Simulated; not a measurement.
## SnO: input and output

The input, for the program (plane waves, PAW):

```yaml
crystal:
  lattice:
    - [1.742526, 3.018139, 0.0]
    - [-1.742526, 3.018139, 0.0]
    - [0.0, 0.0, 5.65635]
  atoms:
    - { symbol: Sn, position: [0.33333, 0.33334, 0.0] }
    - { symbol: Sn, position: [0.66666, 0.66667, 0.5] }
    - { symbol: O, position: [0.33333, 0.33334, 0.3779] }
    - { symbol: O, position: [0.66666, 0.66667, 0.8779] }
  symmetry: { tolerance: 0.0003 }
kpoints:
  mp_grid: { grid: [11, 11, 6], shift: [0, 0, 0] }
  band_path:
    path:
      - [0.0, 0.0, 0.0]
      - [0.5, 0.0, 0.0]
      - [0.66666667, 0.33333333, 0.0]
      - [0.0, 0.0, 0.0]
      - [0.0, 0.0, 0.5]
      - [0.5, 0.0, 0.5]
      - [0.66666667, 0.33333333, 0.5]
      - [0.0, 0.0, 0.5]
      - [0.5, 0.0, 0.5]
      - [0.5, 0.0, 0.0]
      - [0.66666667, 0.33333333, 0.5]
    npoints: 6
magnetization:
  spin_polarized: false
scf:
  occupations: { method: fermi_dirac }
  lower_state_search: "off"
  max_iter: 200
hamiltonian:
  pseudopotentials: { kind: paw }
  xc: pbe
basis:
  ecutwfc: 420
  fft_grid_basis: typed
output:
  forces: true
  stress: true
  eigenvalues: true
  bader: true
  populations: true
  elf: true
  write_potential: true
  volumetric_format: npy
  dos:
    e_range: [-12, 8]
    de: 0.05
    projected: { site_lists: { O: [O], Sn: [Sn] } }
checkpoint:
  read: saved_state
```

The run starts from an earlier solution of this cell. 

Excerpt of what it printed:

```
SCF iter   1: F=—  Δρ=1.21e-3  dr2=3.84e-4
SCF iter   2: F=—  Δρ=6.22e-4  dr2=1.20e-4
SCF iter   3: F=—  Δρ=1.06e-4  dr2=1.00e-5
SCF iter   4: F=—  Δρ=3.73e-5  dr2=9.76e-7
SCF iter   5: F=-13179.4365 eV  Δρ=1.10e-5  dr2=8.55e-8
SCF iter   6: F=-13179.4365 eV  Δρ=3.32e-6  dr2=7.80e-9
Free energy (F): -13179.4365 eV
Harris-Foulkes:  -13179.4365 eV  (|F-HF|=1.03e-9)
Internal energy: -13179.4150 eV  (E = F + TS)
E sigma→0 (E₀):  -13179.4258 eV
Entropy (-TS):   -0.0215 eV (-5.385 meV/atom)
Fermi energy:    13.9647 eV
--- Per-component energies (eV) ---
  E_band       = -91.4077
  E_kinetic    = 739.0795
  E_local      = -2186.1374  (includes V_loc(G=0)·N_el)
  E_nonlocal   = 32.8849
  E_hartree    = 1245.9921
  E_xc         = -918.5562
  E_vxc        = -388.0391  (∫ρ·V_xc dr)
  E_paw        = -8588.3885  (= ΣΔE_a)
  E_vpaw       = -781.1869  (= ΣTr[D̂ρ^β])
  E_aug_tail   = 0.0047  (compensation charges beyond the density's cutoff)
  E_ewald      = -3504.2940
  E_smearing   = -0.0215  (= −TS)
--- Stress (GPa, compression-positive) ---
       39.1118       0.0000       0.0000
        0.0000      39.1118       0.0000
        0.0000       0.0000      41.0527
  P = ⅓ Tr σ = 39.7588 GPa (397.588 kbar)
--- Löwdin populations: 4 sites ---
  site symbol       q [e]
     0     Sn     13.1446
     1     Sn     13.1446
     2      O      6.7572
     3      O      6.7572
  spilling = 0.0049 (of n_electrons = 40.0000)
--- Bader charges: 4 sites ---
  site symbol  charge [e]  shift [e]
     0     Sn      1.2964     0.0050
     1     Sn      1.2964     0.0050
     2      O     -1.2964     0.0050
     3      O     -1.2964     0.0050
```

Absolute energies hang on the potentials; compare differences alone.

Origin: a known structure type with other elements, at an estimated volume, so it need not be a known compound. Caveats: atoms or cell far from equilibrium.

Cost: the run behind this (4 atoms in its input) took 35 s on one thread (processor not recorded). The program was a development build.
